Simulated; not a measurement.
# PbTe: a single-point run

The task is a single-point run on PbTe. The structure is shown as the input types it. The cell is built on a prototype (h-MgO type) and needn't be the phase found in nature.

Computed with an electronic-structure code (density functional or hybrid calculation with the settings of its input, plane waves (as first typed), unless a step's input says otherwise).

3 further runs of the same task are left out: 1 for a known fault of the program, 2 that didn't finish.

## (1) Starting point

It takes space group P6_3/mmc (No. 194, hexagonal). Conventional cell: a = 5.498 Å, b = 5.498 Å, c = 6.575 Å, α = 90.00°, β = 90.00°, γ = 120.00°. Pb (site symmetry -6m2) is surrounded by 5 Te at 3.17 to 3.29 Å. Around Te (site symmetry -6m2) lie 5 Pb at 3.17 to 3.29 Å.

Structure file:

```xyz
4
Lattice="5.4984 0.0000 0.0000 -2.7492 4.7617 0.0000 0.0000 0.0000 6.5752" Properties=species:S:1:pos:R:3 pbc="T T T"
Pb    0.0000    3.1745    1.6438
Pb    2.7492    1.5872    4.9314
Te    2.7492    1.5872    1.6438
Te    0.0000    3.1745    4.9314
```

## (2) The calculation

File input.yaml:

```yaml
crystal:
  lattice:
    - [5.4983762723, 0.0, 0.0]
    - [-2.7491881361, 4.7617335314, 0.0]
    - [0.0, 0.0, 6.5752494861]
  atoms:
    - { symbol: Pb, position: [0.3333333333, 0.6666666667, 0.25] }
    - { symbol: Pb, position: [0.6666666667, 0.3333333333, 0.75] }
    - { symbol: Te, position: [0.6666666667, 0.3333333333, 0.25] }
    - { symbol: Te, position: [0.3333333333, 0.6666666667, 0.75] }
kpoints:
  mp_grid: { grid: [3, 3, 2] }
hamiltonian:
  xc: hse06
scf:
  occupations: { method: fixed }
  n_extra_bands: 5
  convergence: { dr2_threshold: 0.01 }
  max_iter: 96
output:
  forces: true
  stress: true
  eigenvalues: true
```

Launch:

```console
> dft run input.yaml --threads 4 --pin off --max-ram 3686MiB --backend cpu --events-out ev --progress --plain --runs-dir out
```

**Question.** How will this run end, and is anything wrong with its input?

This run ends as converged, with warnings (force scf threshold loose, stress exchange threshold loose, stress scf threshold loose). Its log warns: «scf.convergence.dr2_threshold = 1e-2 eV is looser than this run's default, which is 1e-7 eV or tighter. The error in the forces grows as the threshold's square root ...»

The threshold asked is loose, but the program put off the close and ended at dr2 = 7.7e-9, so little accuracy was lost here.

Run again and compare: delete scf.convergence.dr2_threshold (the default then holds).

Of two timed runs behind this (inputs of 4 atoms), the shorter needed 9.6 s of wall time and the longer 11 s, on 4 threads (processor not recorded). For example: HSE06 single point, 9.6 s. The program was a development build.
